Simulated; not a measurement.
All numbers below come from DFT PBE, scalar-relativistic, plane waves, PAW. Settings: cutoff 420 eV, Γ-centred meshes spaced at most about 0.3 Å⁻¹ (2π included), Gaussian smearing. No spin polarisation.

These are static total energies at zero pressure. Both are relaxed sheets, periodic along a and b.

Two relaxed structures of ZrSeS:

A.

```cif
data_structure
_symmetry_space_group_name_H-M 'P 1'
_symmetry_Int_Tables_number 1
_cell_length_a 3.7411
_cell_length_b 3.7411
_cell_length_c 29.6320
_cell_angle_alpha 90.000
_cell_angle_beta 90.000
_cell_angle_gamma 120.000
_cell_volume 359.16
loop_
_atom_site_label
_atom_site_type_symbol
_atom_site_fract_x
_atom_site_fract_y
_atom_site_fract_z
_atom_site_occupancy
Zr1 Zr 0.00000 0.00000 0.28301 1
Se1 Se 0.66667 0.33333 0.33833 1
S1 S 0.33333 0.66667 0.23617 1
```

B.

```cif
data_structure
_symmetry_space_group_name_H-M 'P 1'
_symmetry_Int_Tables_number 1
_cell_length_a 3.6399
_cell_length_b 3.6399
_cell_length_c 31.0295
_cell_angle_alpha 90.000
_cell_angle_beta 90.000
_cell_angle_gamma 120.000
_cell_volume 356.03
loop_
_atom_site_label
_atom_site_type_symbol
_atom_site_fract_x
_atom_site_fract_y
_atom_site_fract_z
_atom_site_occupancy
Zr1 Zr 0.00000 0.00000 0.28637 1
Se1 Se 0.33333 0.66667 0.34288 1
S1 S 0.33333 0.66667 0.23799 1
```

Task: Which would you expect to be lower, and how large is the difference?

Result: A is lower, by 163 meV/atom. A has layer group p3m1 (No. 69), 4.0 Å²/atom and a gap of 0.74 eV on its mesh; B has layer group p3m1 (No. 69), 3.8 Å²/atom and a gap of 0.93 eV. Counting S or Se atoms around Zr (for each partner element, those within 1.25 times its shortest distance or 1.15 times the sum of covalent radii, where it is the nearest in units of that sum or under 1.3), A and B both have Zr 6. Both come from invented guesses. Shaken at random and relaxed again, A came back. Shaken at random and relaxed again, B came back. Checks on A: no imaginary mode at Γ (other wave vectors untested).

Kohn–Sham gaps at this level usually fall short of measured ones.
